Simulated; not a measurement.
# HgC$_{2}$Se$_{2}$N$_{2}$, a known structure type with other elements, at an estimated volume

```
CELL_PARAMETERS angstrom
0.00000 4.15825 0.00000
5.59542 -2.07912 0.00000
0.60920 0.00000 -6.59198
ATOMIC_POSITIONS crystal
C 0.25970 0.51940 0.77390
C 0.74030 0.48060 0.22610
Hg 0.00000 0.00000 0.00000
N 0.35800 0.71600 0.83620
N 0.64200 0.28400 0.16380
Se 0.12690 0.25380 0.67780
Se 0.87310 0.74620 0.32220
```

Single point with PBE, no spin polarisation. Cutoff 420 eV, PAW datasets, 7×7×4 Γ-centred k mesh, fermi-dirac filling (width 0.1 eV).

Question: Is the cell too large or too small?

Answer: The pressure is 5.6 GPa (compression positive), so with the atoms held at these fractions the cell would first expand; the forces are large, so a full relaxation may end otherwise. The principal stresses 0.9, 5.2, 10.6 GPa differ, so its shape would change too.

Question: What is the band gap?

Answer: The gap is 1.83 eV, indirect (the least direct gap found is 1.95 eV). A semilocal functional usually gives too small a gap.

Question: Which orbitals make up the band edges?

Answer: Within 0.7 eV of the edges, the states project mainly on Se p (66 %) and N p (29 %) below the gap and on Hg s (36 %), Se p (23 %) and N p (20 %) above it.

Question: Where is the largest force?

Answer: The largest is on C1 (and as large on other atoms): 7.61 eV/Å, components (7.05, 0.00, -2.85). It makes 2° with the line to a nearest neighbour, N4 at 1.21 Å, pointing towards it.

Question: What is the formation energy?

Answer: 0.52 eV an atom against the elements' usual phases (free molecules for gases, crystals otherwise, with no correction for O₂ or N₂), so at this geometry it isn't bound against them. Relaxing would lower it.

Origin: a known structure type with other elements, at an estimated volume, so it need not be a known compound. Caveats: no spin-orbit coupling, which can shift this gap by tenths of an eV; atoms or cell far from equilibrium.

Cost: the run behind this (7 atoms in its input) took 2.3 min (wall time) on one thread (processor not recorded). The program was a development build.
